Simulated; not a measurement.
## Two states of ScTiF6

```
CELL_PARAMETERS angstrom
-0.00654 4.09054 4.10620
4.15466 0.01451 4.08514
4.21708 4.13191 -0.04791
ATOMIC_POSITIONS crystal
Ti 0.49100 0.50428 0.52922
F 0.28345 0.25672 0.73985
F 0.75241 0.80073 0.24264
F 0.72788 0.24994 0.20767
F 0.21490 0.79200 0.78154
F 0.29883 0.73038 0.22545
F 0.78893 0.21556 0.74123
Sc 0.06650 0.99084 0.99564
```

The numbers come from plane-wave PAW DFT: r2SCAN, 500 eV, 4×4×4 (shifted by 0, 0.5, 0 steps) k points, gaussian occupations (width 0.0284 eV). Nothing was relaxed.

State A: no moments (no spin polarisation). State B: Ti1 up (collinear spin).

Compare the two self-consistent states.

State B is lower by 92.5 meV an atom at zero smearing; in free energy at this smearing B lies -91.6 meV an atom from A.

| state | free energy (meV/atom) | largest moment in a small sphere (μB) | net moment (μB/cell) | gap on mesh (eV) | pressure (GPa) | largest force (eV/Å) |
| --- | --- | --- | --- | --- | --- | --- |
| A | 91.6 | 0.00 | 0.00 | metal | -4.2 | 5.97 |
| B | 0.0 | 0.71 | 1.00 | 0.95 | -3.9 | 5.88 |

Origin: a cell with some sites substituted, so it need not be a known compound. Caveats: an odd or shifted mesh can miss the band edges, so this level's true gap may be smaller; atoms or cell far from equilibrium; odd electron count without spin polarisation, so a magnetic state may lie lower; the Fermi level lies in a narrow band between gaps, which spin or distortion may split; correlation that this level lacks may open a gap in such a compound; the k mesh is coarse if the cell is a metal.

Time and hardware: of two timed runs behind this (inputs of 8 atoms), the shorter needed 67 s of wall time and the longer 3.5 min, on one thread (processor not recorded). The program was a development build.
